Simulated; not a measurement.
Theory: DFT PBE, scalar-relativistic, plane waves, PAW, and for the lanthanide a 4f-in-core norm-conserving potential. All cells share a 690 eV cutoff and Γ-centred k meshes spaced at most about 0.3 Å⁻¹ (about 0.25 or finer for metals, 2π included). No spin polarisation.

All energies are static (0 K, no zero-point motion).

Two forms of Tb3SiTe were relaxed alike.

A.

```
Tb Si Te
1.0
     5.36521    0.00000    0.00000
     0.00000    5.36521    0.00000
     0.00000    0.00000    5.36521
Tb Si Te
3 1 1
Direct
  0.50000 0.00000 0.50000
  0.50000 0.50000 0.00000
  0.00000 0.50000 0.50000
  0.50000 0.50000 0.50000
  0.00000 0.00000 0.00000
```

B.

```
Tb Si Te
1.0
     5.57952    0.00000    0.00000
     0.00000    5.57952    0.00000
     0.00000    0.00000    5.57952
Tb Si Te
3 1 1
Direct
  0.50000 0.50000 0.00000
  0.00000 0.50000 0.50000
  0.50000 0.00000 0.50000
  0.00000 0.00000 0.00000
  0.50000 0.50000 0.50000
```

Question: Which placement of the atoms is lower in energy, and by how much?

Answer: A is lower, by 0.58 eV/atom. The two share one framework of sites and differ in which element sits where. A has the antiperovskite type, space group Pm-3m (No. 221), 30.9 Å³/atom and no gap on its mesh; B has the antiperovskite type, space group Pm-3m (No. 221), 34.7 Å³/atom and no gap. Counting Si or Te atoms around Tb (for each partner element, those within 1.25 times its shortest distance or 1.15 times the sum of covalent radii, where it is the nearest in units of that sum or under 1.3; a plus sign parts groups by distance over the sum of covalent radii), A and B both have Tb 2+4. The denser one is the lower, and pressure would at first widen the difference. In A, Tb has 2 Si at 2.68 Å, 4 Te at 3.79 Å and 8 Tb at 3.79 Å; Si has 6 Tb at 2.68 Å; around Te lie 12 Tb at 3.79 Å. In B, Tb has 2 Te at 2.79 Å, 4 Si at 3.95 Å and 8 Tb at 3.95 Å; Si is surrounded by 12 Tb at 3.95 Å; Te is surrounded by 6 Tb at 2.79 Å. Both come from invented guesses. The lowest form computed isn't among them: it has space group P4mm (No. 99), 32.6 Å³/atom and lies 69 meV/atom below the best shown.

These runs have no spin–orbit coupling, which can matter for Te. Cells relaxed within their symmetry can be saddle points.

The lanthanide is trivalent by construction, without f bands, f moments or other valences.
